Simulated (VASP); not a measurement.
Wanted: the native input for a VASP 6.6.1 run.

| Property | Result |
| --- | --- |
| Task | single point |
| Functional | PBE |
| Potentials or basis | VASP PAW PBE potentials, release 64 (Mn_pv) |
| Cutoff | 520 eV |
| k mesh | 14 × 14 × 14 |
| Occupations | gaussian, width 0.1 eV |
| Spin | no spin polarisation |
| Dipole correction | no |
| Further INCAR settings | ALGO = Normal; EDIFF = 1e-06; NBANDS = 20 |

The structure of Mn lies in POSCAR:

```
Mn
1.0
    0.0000000000      2.4756047339      2.4756047339
    2.4756047339      0.0000000000      2.4756047339
    2.4756047339      2.4756047339      0.0000000000
Mn
2
Direct
    0.5000000000      0.5000000000      0.5000000000
    0.7500000000      0.7500000000      0.7500000000
```

The cell was built by a generator and needn't be a form met in nature.

These files were run (other wordings do the same):

INCAR

```
SYSTEM = Mn
  PREC = Accurate
  ENCUT = 520
  EDIFF = 1E-6
  ISMEAR = 0
  SIGMA = 0.1
  LREAL = .False.
  LASPH = .True.
  NELM = 100
  ALGO = Normal
  ISIF = 2
  LWAVE = .False.
  LCHARG = .True.
  GGA = PE
  LELF = .True.
  LVHAR = .True.
  NBANDS = 20
```

KPOINTS

```
Automatic mesh
0
Gamma
  14 14 14
  0 0 0
```

Potentials or basis: VASP PAW PBE potentials, release 64 (Mn_pv).

Command:

```sh
$ cat potpaw_PBE.64/Mn_pv/POTCAR > POTCAR
$ mpirun -np 1 vasp_std > vasp.out
```

Results of the run:

```yaml
Pressure: 0.5 GPa
Band_gap_on_the_k_mesh: none (metal or under the smearing width)
```

Caveat: the run has no spin polarisation.

Run time: 29 s on 1 thread of Intel(R) Xeon(R) 6975P-C (Granite Rapids), with other jobs on the host, peak memory 0.18 GiB.
